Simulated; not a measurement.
**Calculated gradients around a point defect for SiO2 with Br replacing O**

Defect: Br replacing O, cell charge +1, 54 atoms; a supercell of SiO2 (quartz type, P3_121) built from an entry of the Crystallography Open Database (COD), with the ions relaxed around the defect (PBE).

```yaml
crystal:
  lattice:
    - [7.37370, 4.25721, 0.00000]
    - [-7.37370, 4.25721, 0.00000]
    - [0.00000, 0.00000, 10.81820]
  atoms:
    - { symbol: Si, position: [0.17337, 0.82153, 0.16684] }
    - { symbol: Si, position: [0.18598, 0.80447, 0.67796] }
    - { symbol: Si, position: [0.51929, 0.49148, 0.16499] }
    - { symbol: Si, position: [0.51047, 0.49056, 0.66984] }
    - { symbol: Si, position: [0.84633, 0.16586, 0.15328] }
    - { symbol: Si, position: [0.83422, 0.14954, 0.66700] }
    - { symbol: Si, position: [0.18014, 0.39777, 0.30943] }
    - { symbol: Si, position: [0.16966, 0.35273, 0.83346] }
    - { symbol: Si, position: [0.51927, 0.02022, 0.32733] }
    - { symbol: Si, position: [0.51017, 0.02057, 0.84316] }
    - { symbol: Si, position: [0.84194, 0.68266, 0.33649] }
    - { symbol: Si, position: [0.84790, 0.70112, 0.82975] }
    - { symbol: Si, position: [0.30240, 0.15406, 0.00065] }
    - { symbol: Si, position: [0.34906, 0.14133, 0.51081] }
    - { symbol: Si, position: [0.65920, 0.83265, 0.00123] }
    - { symbol: Si, position: [0.63543, 0.81322, 0.49978] }
    - { symbol: Si, position: [0.97262, 0.49390, 0.99674] }
    - { symbol: Si, position: [0.97304, 0.48733, 0.50572] }
    - { symbol: Br, position: [0.10653, 0.15936, 0.44305] }
    - { symbol: O, position: [0.17357, 0.22617, 0.94438] }
    - { symbol: O, position: [0.51241, 0.88917, 0.43869] }
    - { symbol: O, position: [0.53040, 0.91331, 0.96046] }
    - { symbol: O, position: [0.84725, 0.56461, 0.45329] }
    - { symbol: O, position: [0.85344, 0.57831, 0.94259] }
    - { symbol: O, position: [0.43000, 0.28765, 0.11127] }
    - { symbol: O, position: [0.45033, 0.28835, 0.61576] }
    - { symbol: O, position: [0.79941, 0.96662, 0.10646] }
    - { symbol: O, position: [0.76074, 0.94701, 0.61062] }
    - { symbol: O, position: [0.10129, 0.61941, 0.11043] }
    - { symbol: O, position: [0.09891, 0.60127, 0.62205] }
    - { symbol: O, position: [0.39088, 0.50206, 0.27660] }
    - { symbol: O, position: [0.37218, 0.47679, 0.77712] }
    - { symbol: O, position: [0.72154, 0.14567, 0.27238] }
    - { symbol: O, position: [0.70062, 0.15132, 0.77305] }
    - { symbol: O, position: [0.04332, 0.81261, 0.28046] }
    - { symbol: O, position: [0.04807, 0.82606, 0.77018] }
    - { symbol: O, position: [0.17350, 0.95380, 0.05889] }
    - { symbol: O, position: [0.22738, 0.93819, 0.55893] }
    - { symbol: O, position: [0.53484, 0.63045, 0.05731] }
    - { symbol: O, position: [0.50380, 0.61191, 0.55582] }
    - { symbol: O, position: [0.82927, 0.29035, 0.04659] }
    - { symbol: O, position: [0.84502, 0.27944, 0.55109] }
    - { symbol: O, position: [0.46504, 0.16344, 0.38901] }
    - { symbol: O, position: [0.42844, 0.14614, 0.89038] }
    - { symbol: O, position: [0.76285, 0.80766, 0.38957] }
    - { symbol: O, position: [0.77438, 0.83092, 0.88216] }
    - { symbol: O, position: [0.10892, 0.50689, 0.38998] }
    - { symbol: O, position: [0.10127, 0.48587, 0.88879] }
    - { symbol: O, position: [0.37753, 0.89814, 0.22063] }
    - { symbol: O, position: [0.37635, 0.86488, 0.74551] }
    - { symbol: O, position: [0.71299, 0.54782, 0.22773] }
    - { symbol: O, position: [0.71354, 0.56929, 0.72220] }
    - { symbol: O, position: [0.05870, 0.27536, 0.19721] }
    - { symbol: O, position: [0.03477, 0.22269, 0.72490] }
```

Atom numbers follow the list; atoms alike are taken as one site, whose name carries the number of the first.

The defect sits at fractional position (0.1065, 0.1594, 0.4430).

Computed with an electronic-structure code: DFT, r2SCAN, plane waves and PAW, scalar-relativistic, 500 eV cutoff, Γ-centred 3×3×2 k-points, Fermi–Dirac smearing 0.01 eV, cell charge +1.

Conventions: |V_zz| ≥ |V_yy| ≥ |V_xx|, η = (V_xx − V_yy)/V_zz, C_Q = eQV_zz/h.

Moments used: Q(79Br) = 308.7 mb; Q(17O) = -25.58 mb. A dash for C_Q marks nuclei without such a moment.

The last gradient column comes from a run on the pure host: its own cell of 9 atoms at the same lattice, r2SCAN, 6×6×5 k-points, ions relaxed with PBE. Small differences can come from the two k-meshes. The host run has forces up to 0.3 eV/Å, so its positions are off equilibrium and its gradients hang on them. Its pressure is -3 GPa.

(1) What gradients do the nuclei at and around the defect feel?

Answers

(1) The run is not spin-polarised.

| site | atoms alike | distance (Å) | V_zz (10²¹ V/m²) | η | C_Q (MHz) | V_zz (η) in the pure host |
| --- | --- | --- | --- | --- | --- | --- |
| Br | 1 | 0.00 | -38.1 | 0.69 | -284 | O 9.21 (0.25) |
| Si14 | 1 | 2.27 | 6.72 | 0.15 | – | 0.60 (0.56) |
| Si7 | 1 | 2.31 | 7.27 | 0.19 | – | 0.60 (0.56) |
| O38 | 1 | 2.85 | 9.14 | 0.23 | -5.65 | 9.21 (0.25) |
| O53 | 1 | 2.94 | 8.95 | 0.29 | -5.54 | 9.21 (0.25) |
| O47 | 1 | 3.00 | 9.56 | 0.25 | -5.91 | 9.21 (0.25) |
| O45 | 1 | 3.02 | 9.27 | 0.20 | -5.73 | 9.21 (0.25) |
| O43 | 1 | 3.09 | 8.43 | 0.39 | -5.22 | 9.21 (0.25) |
| O42 | 1 | 3.11 | 9.28 | 0.21 | -5.74 | 9.21 (0.25) |
| O28 | 1 | 3.15 | 9.49 | 0.22 | -5.87 | 9.21 (0.25) |
| O26 | 1 | 3.17 | 9.37 | 0.32 | -5.80 | 9.21 (0.25) |
| O54 | 1 | 3.21 | 9.42 | 0.25 | -5.82 | 9.21 (0.25) |
| Si10 | 1 | 6.00 | 0.58 | 0.53 | – | 0.60 (0.56) |
| O24 | 1 | 6.90 | 9.07 | 0.27 | -5.61 | 9.21 (0.25) |

The nearest sites are listed, then the nearest (where missing) and the farthest of each element: 14 of 54 sites, with |V_zz| up to 9.57 on the others.

Against the pure host, among the host's own atoms, the gradient tensor moves most on Si7 at 2.31 Å, by 7.07 along its most changed direction (V_zz from 0.60 to 7.27, now along another axis); on O24, the farthest listed (6.90 Å), it moves by 0.52. On Si14 and Si7 the largest value lies along another axis than in the host, so the two V_zz can't be compared directly.

The impurity has 2 Si at 2.27–2.31 Å, angle 114°. It stands 0.6 Å off the host's site.

The defect repeats with the cell of 54 atoms, so it feels its images. Si10 and O24 lie about as near to a second image as to the first, so V_zz and η there (zeros too) aren't those beside a lone defect. A uniform background compensates the cell's charge. At these positions the forces reach 0.4 eV/Å with r2SCAN.

Timing: of two timed runs behind this (inputs of 9 to 54 atoms), the shorter took 56 s of wall time and the longer 4.6 min, on 1 to 4 threads of Arm Neoverse N1. Launch command of the longer: `dft run input.yaml --threads 4 --pin off --max-ram 8192MiB --backend cpu --events-out ev --progress --plain --runs-dir out`. The machines were shared, so the times are rough. The program was a development build.
